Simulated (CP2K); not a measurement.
Crystal: PtS.

```
CELL_PARAMETERS angstrom
3.77249 0.00000 0.00000
1.88624 3.26707 0.00000
1.88624 1.08902 3.08022
ATOMIC_POSITIONS crystal
Pt 0.50000 0.50000 0.50000
S 0.00000 0.00000 0.00000
```

The cell comes from a database or a generator and needn't be the stable form of this composition.

Base run:

```yaml
Program: CP2K 2026.2
Functional: RPBE
Potentials_or_basis: POTENTIAL_UZH Pt GTH-PBE-q18, S GTH-PBE-q6; TZVP-MOLOPT-PBE-GTH basis
Density_cutoff: 9184 eV
k_mesh: 9 × 9 × 9
Occupations: fermi-dirac, width 0.05 eV
Spin: no spin polarisation
```

Its results: band gap on the k mesh none (metal or under the smearing width); pressure -13.6 GPa.

**Question.** After a change of settings the same cell gave: band gap on the k mesh none (metal or under the smearing width); pressure -17.0 GPa. Which change was it?
A. functional from RPBE to r2SCAN
B. functional from RPBE to LDA
C. functional from RPBE to BLYP
D. functional from RPBE to rev-vdW-DF2

**Answer.** D.

Caveats: the potentials were made for another functional, which shifts forces and pressure; the basis of atomic orbitals isn't converged, which shifts pressures, moduli and gaps.

Runs at the PBE level aren't shown here.

Time and hardware: 6 timed runs behind this (inputs of 2 atoms) needed 30 to 74 s of wall time each (median 31 s), on one thread of Arm Neoverse V1. Among them: BLYP single point, 30 s; LDA band structure, 30 s; RPBE single point, 31 s; rev-vdW-DF2 single point, 33 s; r2SCAN band structure, 74 s. This isn't a like-for-like benchmark. The hosts were shared with other jobs, which can slow a run.
